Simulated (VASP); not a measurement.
**GaAs in VASP: one cell, several levels of theory**

What does VASP give for GaAs in the zincblende structure, under -0.5 % strain along [111] alone, the cell held fixed? Runs: PBE, r2SCAN.

The runs shown are made with VASP 6.6.1. PAW datasets, plane waves. Spin-unpolarised throughout; all numbers are computed.

## Step 1: The system as given

The cell comes from an earlier relaxation with r2SCAN in another program, then strained, with the atoms relaxed again.

Space group R3m (No. 160), trigonal; a = 4.007 Å, c = 9.765 Å in the conventional setting, 22.63 Å³ an atom. Near Ga stand 4 As at 2.44–2.45 Å; near As stand 4 Ga at 2.44–2.45 Å.

The structure in full:

```cif
data_structure
_symmetry_space_group_name_H-M 'R3m:H'
_symmetry_Int_Tables_number 160
_cell_length_a 4.0066
_cell_length_b 4.0066
_cell_length_c 9.7650
_cell_angle_alpha 90.000
_cell_angle_beta 90.000
_cell_angle_gamma 120.000
_cell_volume 135.75
loop_
_atom_site_label
_atom_site_type_symbol
_atom_site_symmetry_multiplicity
_atom_site_Wyckoff_symbol
_atom_site_fract_x
_atom_site_fract_y
_atom_site_fract_z
_atom_site_occupancy
Ga1 Ga 3 a 0.33333 0.66667 0.66649 1
As1 As 3 a 0.33333 0.66667 0.91685 1
```

## Step 2: PBE at this geometry

Input file INCAR:

```
ENCUT = 520.000000
SIGMA = 0.020000
EDIFF = 1.00e-07
GGA = PE
PREC = Accurate
IBRION = -1
ISIF = 2
ISMEAR = -1
NBANDS = 16
NELM = 120
NSW = 0
LASPH = .TRUE.
LCHARG = .FALSE.
LWAVE = .FALSE.
LREAL = .FALSE.
```

Input file KPOINTS:

```
KPOINTS created by Atomic Simulation Environment
0
Gamma
8 8 8
0 0 0
```

Input file KPOINTS_OPT:

```
special points
6
Reciprocal
0.0000000000 0.0000000000 0.0000000000 1
-0.5000000000 -0.5000000000 0.0000000000 1
-0.3750000000 -0.3750000000 0.2500000000 1
-0.3750000000 0.0000000000 0.3750000000 1
0.0000000000 0.0000000000 0.5000000000 1
-0.5000000000 -0.2500000000 0.2500000000 1
```

Input file POSCAR:

```
Ga As
 1.0000000000000000
    -0.0094436170000000    2.8236414786999999    2.8236414786999999
     2.8236414786999999   -0.0094436170000000    2.8236414786999999
     2.8236414786999999    2.8236414786999999   -0.0094436170000000
 Ga  As
   1   1
Cartesian
 -0.0010104280125176 -0.0010104280125176 -0.0010104280125176
  1.4104702631125179  1.4104702631125177  1.4104702631125181
```

Potentials: the recommended PBE PAW datasets, 18 valence electrons in the neutral cell.

Started as:

```
> mpirun -np 1 vasp_std
```

## Step 3: Single point with r2SCAN

Input file INCAR:

```
ENCUT = 520.000000
SIGMA = 0.010000
EDIFF = 1.00e-07
ALGO = Normal
METAGGA = R2SCAN
PREC = Accurate
IBRION = -1
ISIF = 2
ISMEAR = 0
NBANDS = 16
NELM = 120
NSW = 0
LASPH = .TRUE.
LCHARG = .FALSE.
LWAVE = .FALSE.
LREAL = .FALSE.
```

KPOINTS is that of step 2.

KPOINTS_OPT is that of step 2.

POSCAR is that of step 2.

**Question.** What will these runs give? Wanted: for each run, gap; pressure.

As calculated:

| level | gap (eV) | pressure (GPa) |
| --- | --- | --- |
| PBE | 0.49 | 3.34 |
| r2SCAN | 0.96 | 0.49 |

In words: The gap runs from 0.49 eV (PBE) to 0.96 eV (r2SCAN). At this one volume the pressure spans 0.5 GPa (r2SCAN) to 3.3 GPa (PBE): PBE wants the largest cell and r2SCAN the smallest.

Wall time of the runs with 2 atoms in the input: PBE single point, 57 s; r2SCAN single point, 2.9 min. They ran on one MPI rank of Intel Xeon Platinum 8488C. This isn't a like-for-like benchmark. The hosts were shared with other jobs, which can slow a run.
